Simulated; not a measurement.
# Two states of EuCoSiH

```
CELL_PARAMETERS angstrom
4.12920 0.00000 0.00000
-2.06460 3.57600 0.00000
0.00000 0.00000 4.80716
ATOMIC_POSITIONS crystal
H 0.66670 0.33330 0.92500
Si 0.33330 0.66670 0.43370
Co 0.66670 0.33330 0.55680
Eu 0.00000 0.00000 0.00000
```

Level: PBE; 420 eV; 7×7×5 Γ-centred mesh; fermi-dirac occupations (width 0.1 eV); the program, fixed geometry.

State A: no moments (no spin polarisation). State B: Eu4 down (collinear spin).

Which state is lower, and how do they differ?

State B is lower by 1706.3 meV an atom at zero smearing; in free energy at this smearing B lies -1614.3 meV an atom from A.

| state | free energy (meV/atom) | largest moment in a small sphere (μB) | net moment (μB/cell) | gap on mesh (eV) | pressure (GPa) | largest force (eV/Å) |
| --- | --- | --- | --- | --- | --- | --- |
| A | 1614.3 | 0.00 | 0.00 | metal | -14.1 | 1.06 |
| B | 0.0 | 6.43 | 6.99 | metal | -10.7 | 1.32 |

Origin: a known structure type with other elements, at an estimated volume, so it need not be a known compound. Caveats: atoms or cell far from equilibrium; f shells without a U or exact exchange are poorly placed; open f shell without moments.

Of two timed runs behind this (inputs of 4 atoms), the shorter took 49 s of wall time and the longer 84 s, on one thread (processor not recorded). The program was a development build.
